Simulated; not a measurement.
# GePd: the effect of functional

Crystal: GePd.

```
Ge Pd
1.0
     3.17167    0.00000    0.00000
     0.00000    3.17167    0.00000
     0.00000    0.00000    3.17167
Ge Pd
1 1
Direct
  0.00000 0.00000 0.00000
  0.50000 0.50000 0.50000
```

The cell was built by a generator and needn't be a form met in nature.

Alike in all runs:

```yaml
Program: an electronic-structure code
Potentials_or_basis: built-in PAW
k_mesh: 5 × 5 × 5
Occupations: fermi-dirac, width 0.05 eV
Spin: no spin polarisation
```

**Question.** One run gave: pressure 7.7 GPa. Which functional did it use?
A. BLYP
B. HSE06
C. PBEsol
D. r2SCAN0
E. LDA

**Answer.** A.

```tsv
functional	cutoff	pressure (GPa)
LDA	420 eV (not typed: the program's choice for these potentials)	-11.4
PBEsol	420 eV (not typed: the program's choice for these potentials)	-7.9
RPBE	420 eV (not typed: the program's choice for these potentials)	1.7
revPBE	420 eV (not typed: the program's choice for these potentials)	0.8
BLYP	420 eV (not typed: the program's choice for these potentials)	7.7
r2SCAN	500 eV (not typed: the program's choice for these potentials)	-5.0
HSE06	420 eV (not typed: the program's choice for these potentials)	-5.5
PBE0	420 eV (not typed: the program's choice for these potentials)	-5.7
r2SCAN0	500 eV (not typed: the program's choice for these potentials)	-7.7
```

Caveats: all runs use coarse meshes; the PAW data sets come from PBE, with cores solved anew for the run's functional, which leaves a small shift of forces and pressure; the thresholds are loose for stress (some runs).

Runs at the PBE level aren't shown here.

Run times: 9 timed runs behind this (inputs of 2 atoms) took 1.1 s to 1.7 min of wall time each (median 1.6 s), on 2 threads of Arm Neoverse V1. For example: RPBE band structure, 1.1 s; PBEsol band structure, 1.2 s; LDA band structure, 1.6 s; r2SCAN band structure, 2 s; PBE0 single point, 15 s; HSE06 band structure, 1.7 min. This isn't a like-for-like benchmark. The hosts were shared, and the program was a development build.
